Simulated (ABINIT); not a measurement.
Wanted: the native input for an ABINIT 10.8.3 (patched build) run.

- Task: single point
- Functional: PBE
- Potentials or basis: JTH PAW PBE v2.0
- Cutoff: 599 eV
- k mesh: 9 × 9 × 5
- Occupations: fermi-dirac, width 0.05 eV
- Spin: no spin polarisation
- Fine-grid cutoff: 1197.3 eV

The system is SnS.

```xyz
2
Lattice="1.8543 -2.6503 0.0000 1.8543 2.6503 0.0000 0.0000 0.0000 5.1942" Properties=species:S:1:pos:R:3 pbc="T T T"
Sn    0.0000    0.0000    0.0000
S     1.8543    0.0000    2.5971
```

The cell was built by a generator and needn't be a form met in nature.

One way to write it, as run:

run.abi

```
# Pseudopotentials
pp_dirpath "./"
pseudos "Sn.GGA_PBE-JTH.xml, S.GGA_PBE-JTH.xml"

# Structure
acell 3.2345941348 3.2345941348 5.19417812 Angstrom
rprim
     0.5732742665    -0.8193635429     0.0000000000
     0.5732742665     0.8193635429     0.0000000000
     0.0000000000     0.0000000000     1.0000000000
ntypat 2
znucl 50 16
natom 2
typat 1 2
xred
     0.0000000000     0.0000000000     0.0000000000
     0.5000000000     0.5000000000     0.5000000000
chkprim 0
chksymtnons 0
tolsym 1.0e-6

# Plane-wave basis
ecut 598.650497 eV
pawecutdg 44.0
pawxcdev 0

# k points
kptopt 1
ngkpt 9 9 5
nshiftk 1
shiftk 0.0 0.0 0.0

# Exchange and correlation
ixc 11

# Bands and occupations
nband 14
occopt 3
tsmear 0.05 eV

# SCF cycle
nstep 100
tolvrs 1.0e-9

# Output
iomode 3
prtwf 0
prtden 0
prteig 0
prtebands 0
```

Potentials or basis: JTH PAW PBE v2.0.

Launch:

```bash
$ abinit run.abi > log 2>&1
```

It gave:

```
Pressure                                              : -5.7 GPa
Band gap on the k mesh                                : none (metal or under the smearing width)
Valence electrons inside the program's atomic spheres : Sn 11.74; S 3.40
```

Wall time 53 s on 1 thread of Arm Neoverse V1, with other jobs on the host, peak memory 0.15 GiB.
